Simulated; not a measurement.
The elements of this relaxed trial crystal are hidden behind letters.

```
lattice vectors (Å)
   3.9187    0.0000    0.0000
   0.0000    3.9187    0.0000
   0.0000    0.0000    3.8513
fractional positions
X 0.0000 0.0000 0.9524
Z 0.0000 0.0000 0.5185
Q 0.5000 0.0000 0.0146
Q 0.0000 0.5000 0.0146
```

The calculation used DFT PBE, scalar-relativistic, plane waves, PAW. The final run on the 4-atom cell used 420 eV, a Γ-centred 6×6×6 mesh, 0.02 eV smearing and no spin polarisation.

- Space group: P4mm (No. 99)
- Conventional cell: a = 3.919 Å, c = 3.851 Å
- Volume per atom: 14.79 Å³
- Density: 2.86 g/cm³
- Formation energy: −3.222 eV/atom
- Gap on the 6×6×6 mesh of the 4-atom cell: 2.98 eV

Energies are uncorrected and count from the elements' standard states at the same level.

Question: X is a d-block element of period 4, Z is a p-block element of period 2 and Q is a p-block element of period 2. Which elements are they?

Answer: X = Ti, Z = O, Q = F, so the formula is TiOF2. Density times volume gives a mean mass of 2.86 × 14.79/1.6605 = 25.5 u per atom, and this set has 25.5 u. Around Ti lie 1 O at 1.67 Å, 4 F at 1.97 Å and 1 O at 2.18 Å; around O lie 1 Ti at 1.67 Å and 1 Ti at 2.18 Å; around F lie 2 Ti at 1.97 Å. Other sets within the hints have nearly the same mass, so mass alone doesn't settle it; this one was computed.

Kohn–Sham gaps at this level usually fall short of measured ones. Symmetry constrained the relaxation, so the result can be a saddle point.

Wall times with 4 atoms in the input, where recorded: PBE single point, 6 s; PBE cell relaxation (2 runs), 23 to 42 s each. They ran on one thread of Intel Xeon Platinum 8488C (Sapphire Rapids). Launch command: `dft run input.yaml --threads 1 --pin off --max-ram 2560MiB --backend cpu --events-out ev --progress --plain --runs-dir out`. The times give a sense of scale, and aren't a controlled comparison. The hosts were shared, so the times are rough. The program was a development build.
